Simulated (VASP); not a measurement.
# CsPbBr3 (Pm-3m) in VASP: a series of runs

Runs on CsPbBr3. Level: PBEsol. Tasks: single point, relaxation of cell and atoms.

All numbers are computed with VASP 6.6.1; they aren't measurements. Logs are shortened: lines on timing, memory, paths and dates and some standing lists are left out, and cuts for length are marked.

### 1 The structure

The structure is cubic, space group Pm-3m (No. 221). The conventional cell has a = 5.870 Å, b = 5.870 Å, c = 5.870 Å, α = 90.00°, β = 90.00°, γ = 90.00°. Cs (site symmetry m-3m) is surrounded by 12 Br at 4.15 Å. Pb (site symmetry m-3m) is surrounded by 6 Br at 2.94 Å. Br (site symmetry 4/mmm) has 2 Pb at 2.94 Å as nearest neighbours.

The cell was built by a generator and needn't be a form met in nature.

### 2 Single point, PBEsol

INCAR reads:

```
SYSTEM = CsPbBr3
PREC = Accurate
ENCUT = 520
EDIFF = 1E-6
ISMEAR = 0
SIGMA = 0.01
LREAL = .FALSE.
LASPH = .TRUE.
NELM = 80
ALGO = Normal
ISIF = 2
LWAVE = .FALSE.
LCHARG = .TRUE.
GGA = PS
LELF = .TRUE.
LVHAR = .TRUE.
NBANDS = 30
```

KPOINTS reads:

```
Automatic mesh
0
G
  6 6 6
  0 0 0
```

POSCAR reads:

```
CsPbBr3
1.0
    5.8700000000      0.0000000000      0.0000000000
    0.0000000000      5.8700000000      0.0000000000
    0.0000000000      0.0000000000      5.8700000000
Cs Pb Br
1 1 3
Direct
    0.5000000000      0.5000000000      0.5000000000
    0.0000000000      0.0000000000      0.0000000000
    0.5000000000      0.0000000000      0.0000000000
    0.0000000000      0.5000000000      0.0000000000
    0.0000000000      0.0000000000      0.5000000000
```

Potentials or basis: VASP PAW PBE potentials, release 64 (Cs_sv, Pb_d, Br).

On the command line:

```sh
> cat potpaw_PBE.64/Cs_sv/POTCAR potpaw_PBE.64/Pb_d/POTCAR potpaw_PBE.64/Br/POTCAR > POTCAR
> mpirun -np 1 vasp_std > vasp.out
```

OUTCAR:

```text
SYSTEM = CsPbBr3
   PREC = Accurate
   ENCUT = 520
   EDIFF = 1E-6
   ISMEAR = 0
   LREAL = .FALSE.
   LASPH = .TRUE.
   NELM = 80
   ISIF = 2
   GGA = PS

 ion  position               nearest neighbor table
   1  0.500  0.500  0.500-
   2  0.000  0.000  0.000-   3 2.94   4 2.94   5 2.94   5 2.94   4 2.94   3 2.94
   3  0.500  0.000  0.000-   2 2.94   2 2.94
   4  0.000  0.500  0.000-   2 2.94   2 2.94
   5  0.000  0.000  0.500-   2 2.94   2 2.94

  LATTYP: Found a simple cubic cell.
 ALAT       =     5.8700000000

  Lattice vectors:

 A1 = (   5.8700000000,   0.0000000000,   0.0000000000)
 A2 = (   0.0000000000,   5.8700000000,   0.0000000000)
 A3 = (   0.0000000000,   0.0000000000,   5.8700000000)

Analysis of symmetry for initial positions (statically):
=====================================================================
 Subroutine PRICEL returns:
 Original cell was already a primitive cell.

 Routine SETGRP: Setting up the symmetry group for a
 simple cubic supercell.

 Subroutine GETGRP returns: Found 48 space group operations
 (whereof 48 operations were pure point group operations)
 out of a pool of 48 trial point group operations.

The static configuration has the point symmetry O_h .

Analysis of symmetry for dynamics (positions and initial velocities):
=====================================================================
 Subroutine PRICEL returns:
 Original cell was already a primitive cell.

 Routine SETGRP: Setting up the symmetry group for a
 simple cubic supercell.

 Subroutine GETGRP returns: Found 48 space group operations
 (whereof 48 operations were pure point group operations)
 out of a pool of 48 trial point group operations.

The dynamic configuration has the point symmetry O_h .

 Subroutine INISYM returns: Found 48 space group operations
 (whereof 48 operations are pure point group operations),
 and found     1 'primitive' translations

----------------------------------------------------------------------------------------

                                     Primitive cell

  volume of cell :     202.2620

  direct lattice vectors                    reciprocal lattice vectors
     5.870000000  0.000000000  0.000000000     0.170357751  0.000000000  0.000000000
     0.000000000  5.870000000  0.000000000     0.000000000  0.170357751  0.000000000
     0.000000000  0.000000000  5.870000000     0.000000000  0.000000000  0.170357751

  length of vectors
     5.870000000  5.870000000  5.870000000     0.170357751  0.170357751  0.170357751

  position of ions in fractional coordinates (direct lattice)
     0.500000000  0.500000000  0.500000000
     0.000000000  0.000000000  0.000000000
     0.500000000  0.000000000  0.000000000
     0.000000000  0.500000000  0.000000000
     0.000000000  0.000000000  0.500000000

  ion indices of the primitive-cell ions
   primitive index   ion index
                 1           1
                 2           2
                 3           3
                 4           4
                 5           5

----------------------------------------------------------------------------------------

 KPOINTS: Automatic mesh

Automatic generation of k-mesh.
 Grid dimensions read from file:
 generate k-points for:    6    6    6

 Generating k-lattice:

  Cartesian coordinates                     Fractional coordinates (reciprocal lattice)
     0.028392959  0.000000000  0.000000000     0.166666667  0.000000000  0.000000000
     0.000000000  0.028392959  0.000000000     0.000000000  0.166666667  0.000000000
     0.000000000  0.000000000  0.028392959     0.000000000  0.000000000  0.166666667

  Length of vectors
     0.028392959  0.028392959  0.028392959

  Shift w.r.t. Gamma in fractional coordinates (k-lattice)
     0.000000000  0.000000000  0.000000000

 Subroutine IBZKPT returns following result:
 ===========================================

 Found     20 irreducible k-points:

 Following reciprocal coordinates:
            Coordinates               Weight
  0.000000  0.000000  0.000000      1.000000
  0.166667  0.000000  0.000000      6.000000
  0.333333  0.000000  0.000000      6.000000
  0.500000  0.000000  0.000000      3.000000
  0.166667  0.166667  0.000000     12.000000
  0.333333  0.166667  0.000000     24.000000
[... 12 lines left out ...]
  0.500000  0.500000  0.333333      6.000000
  0.500000  0.500000  0.500000      1.000000
   k-points           NKPTS =     20   k-points in BZ     NKDIM =     20   number of bands    NBANDS=     30
   number of dos      NEDOS =    301   number of ions     NIONS =      5
   total plane-waves  NPLWV = 110592
   dimension x,y,z NGX =    48 NGY =   48 NGZ =   48
   dimension x,y,z NGXF=    96 NGYF=   96 NGZF=   96
   ions per type =               1   1   3
   NGX,Y,Z   is equivalent  to a cutoff of  13.59, 13.59, 13.59 a.u.
   NGXF,Y,Z  is equivalent  to a cutoff of  27.19, 27.19, 27.19 a.u.
 SYSTEM =  CsPbBr3
   PREC   = accura    normal or accurate (medium, high low for compatibility)
   ISTART =      0    job   : 0-new  1-cont  2-samecut
   ICHARG =      2    charge: 1-file 2-atom 10-const
   ISPIN  =      1    spin polarized calculation?
   LNONCOLLINEAR =      F non collinear calculations
   LSORBIT =      F    spin-orbit coupling
   LASPH  =      T    aspherical Exc in radial PAW
   ENCUT  =  520.0 eV  38.22 Ry    6.18 a.u.  10.91 10.91 10.91*2*pi/ulx,y,z
   NELM   =     80;   NELMIN=  2; NELMDL= -5     # of ELM steps
   EDIFF  = 0.1E-05   stopping-criterion for ELM
   LREAL  =      F    real-space projection
   EDIFFG = 0.1E-04   stopping-criterion for IOM
   NSW    =      0    number of steps for IOM
   IBRION =     -1    ionic relax: 0-MD 1-quasi-New 2-CG
   NFREE  =      0    steps in history (QN), initial steepest desc. (CG)
   ISIF   =      2    stress and relaxation
   ISYM   =      2    0-nonsym 1-usesym 2-fastsym
   POTIM  = 0.5000    time-step for ionic-motion
   TEBEG  =    0.0;   TEEND  =   0.0 temperature during run
   PSTRESS=    0.0 pullay stress
   NELECT =      44.0000    total number of electrons
   NUPDOWN=      -1.0000    fix difference up-down
   EMIN   =  10.00;   EMAX   =-10.00  energy-range for DOS
   EFERMI =   0.00;   METHOD = LEGACY
   ISMEAR =     0;   SIGMA  =   0.01  broadening in eV -4-tet -1-fermi 0-gaus
   EFERMI_NEDOS =   21; number of points for ismear=-14 and -15
   IALGO  =     38    algorithm
   IMIX   =      4    mixing-type and parameters
     AMIX     =   0.40;   BMIX     =  1.00
     AMIX_MAG =   1.60;   BMIX_MAG =  1.00
  volume/ion in A,a.u.               =      40.45       272.99
  Fermi-wavevector in a.u.,A,eV,Ry     =   0.984587  1.860600 13.189657  0.969412
  Thomas-Fermi vector in A             =   2.115831
   LORBIT       =      0    0 simple, 1 ext, 2 COOP (PROOUT), +10 PAW based schemes
   GGA     = PS    functional components
   LHFCALC =     F    Hartree Fock is set to
   AEXX    =    0.0000 exact exchange contribution
   IVDW    =     0    specifies the selected vdW correction
   LEPSILON=     F    determine dielectric tensor
   LRPA    =     F    only Hartree local field effects (RPA)
 non-spin polarized calculation
 Gauss-broadening in eV      SIGMA  =   0.01
  energy-cutoff  :      520.00
  volume of cell :      202.26
 maximum number of plane-waves:      5520
 NGX is ok and might be reduce to    48
   NGX = 21   NGY = 21   NGZ = 21

 number of electron      44.0000000 magnetization

 Free energy of the ion-electron system (eV)
  ---------------------------------------------------
  ext. energy  EPLUGINS =         0.00000000
  ---------------------------------------------------
  free energy    TOTEN  =       -16.80747925 eV

  energy without entropy =      -16.80747925  energy(sigma->0) =      -16.80747925

 E-fermi :   1.3231     XC(G=0):  -7.8178

 val. band max:        1.2060425764   @ k =   0.5000   0.5000   0.5000
 cond. band min:       2.6335259734   @ k =   0.5000   0.5000   0.5000
 fundamental gap:      1.4274833970
 Fermi energy:         1.3231193196

 k-point     1 :       0.0000    0.0000    0.0000
  band No.  band energies     occupation
      1     -20.2472      2.00000
      2     -15.6177      2.00000
      3     -15.6177      2.00000
      4     -15.4457      2.00000
      5     -15.4457      2.00000
      6     -15.4457      2.00000
[... 22 lines left out ...]
     29       7.1571      0.00000
     30       7.1571      0.00000

 k-point     2 :       0.1667    0.0000    0.0000
  band No.  band energies     occupation
      1     -20.2469      2.00000
      2     -15.6177      2.00000
      3     -15.6012      2.00000
      4     -15.4459      2.00000
      5     -15.4459      2.00000
      6     -15.4457      2.00000
[... 22 lines left out ...]
     29       6.2781      0.00000
     30       7.1053      0.00000

 k-point     3 :       0.3333    0.0000    0.0000
  band No.  band energies     occupation
      1     -20.2464      2.00000
      2     -15.6177      2.00000
      3     -15.5676      2.00000
      4     -15.4464      2.00000
      5     -15.4464      2.00000
      6     -15.4457      2.00000
[... 22 lines left out ...]
     29       6.3893      0.00000
     30       7.2582      0.00000

 k-point     4 :       0.5000    0.0000    0.0000
  band No.  band energies     occupation
      1     -20.2461      2.00000
      2     -15.6176      2.00000
      3     -15.5504      2.00000
      4     -15.4467      2.00000
      5     -15.4467      2.00000
      6     -15.4456      2.00000
[... 484 lines left out ...]
     29       6.6183      0.00000
     30       7.1669      0.00000

 k-point    19 :       0.5000    0.5000    0.3333
  band No.  band energies     occupation
      1     -20.2446      2.00000
      2     -15.5289      2.00000
      3     -15.5091      2.00000
      4     -15.4478      2.00000
      5     -15.4475      2.00000
      6     -15.4475      2.00000
[... 22 lines left out ...]
     29       6.4466      0.00000
     30       7.3313      0.00000

 k-point    20 :       0.5000    0.5000    0.5000
  band No.  band energies     occupation
      1     -20.2444      2.00000
      2     -15.5091      2.00000
      3     -15.5091      2.00000
      4     -15.4478      2.00000
      5     -15.4478      2.00000
      6     -15.4478      2.00000
[... 22 lines left out ...]
     29       6.3275      0.00000
     30       7.5844      0.00000

------------------------ aborting loop because EDIFF is reached ----------------------------------------

  FORCE on cell =-STRESS in cart. coord.  units (eV):
  Direction    XX          YY          ZZ          XY          YZ          ZX
  --------------------------------------------------------------------------------------
  -------------------------------------------------------------------------------------
  Total        0.0260329      0.0260329      0.0260329     -0.0000000      0.0000000      0.0000000
  in kB        0.2062139      0.2062139      0.2062139     -0.0000000      0.0000000      0.0000000
  external PRESSURE =       0.2062139 kB  Pullay stress =       0.0000000 kB

 VOLUME and BASIS-vectors are now :
 -----------------------------------------------------------------------------
  energy-cutoff  :      520.00
  volume of cell :      202.26
      direct lattice vectors                 reciprocal lattice vectors
     5.870000000  0.000000000  0.000000000     0.170357751  0.000000000  0.000000000
     0.000000000  5.870000000  0.000000000     0.000000000  0.170357751  0.000000000
     0.000000000  0.000000000  5.870000000     0.000000000  0.000000000  0.170357751

 POSITION                                       TOTAL-FORCE (eV/Angst)
 -----------------------------------------------------------------------------------
      2.93500      2.93500      2.93500         0.000000      0.000000      0.000000
      0.00000      0.00000      0.00000         0.000000      0.000000      0.000000
      2.93500      0.00000      0.00000         0.000000      0.000000      0.000000
      0.00000      2.93500      0.00000         0.000000      0.000000      0.000000
      0.00000      0.00000      2.93500         0.000000      0.000000      0.000000
 -----------------------------------------------------------------------------------
    total drift:                                0.000000     -0.000000      0.000000

  FREE ENERGIE OF THE ION-ELECTRON SYSTEM (eV)
  ---------------------------------------------------
  free  energy   TOTEN  =       -16.8074792480 eV

  energy  without entropy=      -16.8074792480  energy(sigma->0) =      -16.80747925
```

Run time: 69 s. Hardware: 1 thread of Intel Xeon Platinum 8488C (Sapphire Rapids), shared host; peak memory 0.39 GiB.

What came out:

* Free energy: -16.8075 eV
* Pressure: 0.0 GPa
* Band gap on the k mesh: 1.43 eV, direct

Caveat: the PAW data sets were made with another functional, which shifts forces and pressure a little; spin-orbit coupling is left out, which as a rule narrows the gap of such compounds by several tenths of an eV.

### 3 Relaxation of cell and atoms, PBEsol

INCAR reads:

```
PREC = Accurate
ENCUT = 600
EDIFF = 1E-6
ISMEAR = 0
SIGMA = 0.01
LREAL = False
LASPH = True
NELM = 60
ALGO = Normal
ISIF = 3
LWAVE = False
LCHARG = False
GGA = PS
IBRION = 2
NSW = 80
EDIFFG = -0.005
```

KPOINTS reads:

```
Automatic mesh
0
Gamma
  6 6 6
```

POSCAR is that of step 2.

Potentials or basis: VASP PAW PBE potentials, release 64 (Cs_sv, Pb_d, Br).

On the command line:

```sh
> cat potpaw_PBE.64/Cs_sv/POTCAR potpaw_PBE.64/Pb_d/POTCAR potpaw_PBE.64/Br/POTCAR > POTCAR
> mpirun -np 1 vasp_std > vasp.out
```

Run time: 95 s. Hardware: 1 thread of Intel Xeon Platinum 8488C (Sapphire Rapids), shared host; peak memory 0.42 GiB.

Results (log left out):

```
Free energy                            : -16.8081 eV
Relaxed volume                         : 40.50 Å³/atom
Relaxed cell                           : a = 5.872 Å, b = 5.872 Å, c = 5.872 Å, α = 90.00°, β = 90.00°, γ = 90.00°
Space group after relaxing (to 0.05 Å) : Pm-3m (No. 221)
Energy gained by relaxing              : 0.0 meV/atom
Ionic steps                            : 2
Pressure after relaxing                : 0.0 GPa
Band gap on the k mesh                 : 1.43 eV, direct
```

Final structure:
```
Cs Pb Br
1.0
     5.87238    0.00000    0.00000
     0.00000    5.87238    0.00000
     0.00000    0.00000    5.87238
Cs Pb Br
1 1 3
Direct
  0.50000 0.50000 0.50000
  0.00000 0.00000 0.00000
  0.50000 0.00000 0.00000
  0.00000 0.50000 0.00000
  0.00000 0.00000 0.50000
```

Levels at points of the mesh, in eV from the valence-band top:
| k point | band 20 | band 21 | band 22 | band 23 | band 24 | band 25 |
| --- | --- | --- | --- | --- | --- | --- |
| (0.00, 0.00, 0.00) | -2.05 | -2.05 | -2.05 | 2.88 | 4.02 | 4.02 |
| (0.50, 0.00, 0.00) | -2.16 | -2.16 | -1.44 | 2.50 | 4.36 | 4.94 |
| (0.50, 0.50, 0.00) | -2.28 | -1.68 | -0.71 | 2.00 | 2.00 | 4.80 |
| (0.50, 0.50, 0.50) | -1.67 | -1.67 | 0.00 | 1.43 | 1.43 | 1.43 |

Caveat: the PAW data sets were made with another functional, which shifts forces and pressure a little; spin-orbit coupling is left out, which as a rule narrows the gap of such compounds by several tenths of an eV.
